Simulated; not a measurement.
**Two states of FeClO**

```
Fe O Cl
1.0
     3.56596   -0.00762   -0.00354
    -0.00762    3.56137    0.00963
    -0.00597    0.01625    5.98793
Fe O Cl
2 2 2
Direct
  0.99399 0.50167 0.17487
  0.50625 0.99740 0.81383
  0.00290 0.99748 0.00144
  0.50044 0.50905 0.99487
  0.98056 0.49096 0.64548
  0.50788 0.99509 0.35169
```

The numbers come from plane-wave PAW DFT: PBE, with U_eff = 5.95 eV on Fe d (all-electron-ortho-atomic projectors), 420 eV, 5×5×3 (shifted by 0, 0, 0.5 steps) k points, cold occupations (width 0.0128 eV). Nothing was relaxed.

State A: Fe1 up, Fe2 down (collinear spin). State B: Fe1 up, Fe2 up, O3 up, O4 up (collinear spin).

Question: Compare the two self-consistent states.

Answer: State A is lower by 35.7 meV an atom at zero smearing.

```
state  free energy (meV/atom)  largest moment in a small sphere (μB)  net moment (μB/cell)  gap on mesh (eV)  pressure (GPa)  largest force (eV/Å)
    A                     0.0                                   3.86                  0.00              1.08             9.3                  1.41
    B                    35.7                                   3.91                 10.00              0.62             9.8                  1.48
```

Origin: a cell with some sites substituted, so it need not be a known compound. Caveats: an odd or shifted mesh can miss the band edges, so this level's true gap may be smaller; gaps of Fe, Co and Ni magnets come out low on these datasets.

Of two timed runs behind this (inputs of 6 atoms), the shorter needed 79 s of wall time and the longer 81 s, on one thread (processor not recorded). The program was a development build.
